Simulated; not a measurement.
# BPt: convergence with smearing width

The system is BPt.

```
B Pt
1.0
    -1.61132    1.61132    2.25163
     1.61132   -1.61132    2.25163
     1.61132    1.61132   -2.25163
B Pt
1 1
Direct
  0.50394 0.49589 0.99227
  0.00462 0.01609 0.00711
```

The cell was built by a generator and needn't be a form met in nature.

The cell isn't the ideal one: atoms moved at random, drawn with an rms of 0.05 Å.

```yaml
Program: an electronic-structure code
Task: convergence study
Functional: PBE
Potentials_or_basis: built-in PAW
Cutoff: "420 eV (not typed: the program's choice for these potentials)"
k_mesh: 7 × 7 × 8
Occupations: fermi-dirac, width 0.3 eV
Spin: no spin polarisation
Hubbard_terms: Pt d U = 3.5 eV
```

These are the settings of the first run; the series varies smearing width, with any setting tied to it.

Hardware: 2 threads of Arm Neoverse V2, on a shared host.

```
smearing width  energy less the tightest run, at zero smearing (meV/atom)  pressure (GPa)  largest force (eV/Å)  SCF cycles  CPU time (s)  peak memory (GiB)
        0.3 eV                                                      -0.20            1.87                 0.081           8           8.5               0.37
        0.2 eV                                                      -0.46            1.69                 0.094           8           8.5               0.37
       0.15 eV                                                      -0.48            1.65                 0.100           8             9               0.37
        0.1 eV                                                      -0.39            1.63                 0.105           8           9.2               0.37
       0.05 eV                                                      -0.19            1.62                 0.105           8           8.8               0.37
      0.025 eV                                                      -0.03            1.62                 0.103           8           8.9               0.37
       0.01 eV                                                      -0.01            1.62                 0.096           8           8.7               0.37
      0.005 eV                                                       0.00            1.60                 0.094           8           9.3               0.37
```

Against the tightest run, the energy stays within 1 meV/atom from 0.3 eV on; the pressure stays within 0.1 GPa from 0.2 eV on; the largest force stays within 0.005 eV/Å from 0.01 eV on. Narrower smearing needs a denser k mesh, so at a fixed mesh the narrowest width isn't the most accurate. The tightest run that finished is the yardstick and may itself not be fully converged.

Caveat, for the tightest run too: U without spin polarisation on a metal has little footing; the U is typed as a test and isn't derived for this compound. The run has no spin-orbit coupling, so splittings on Pt are missing.
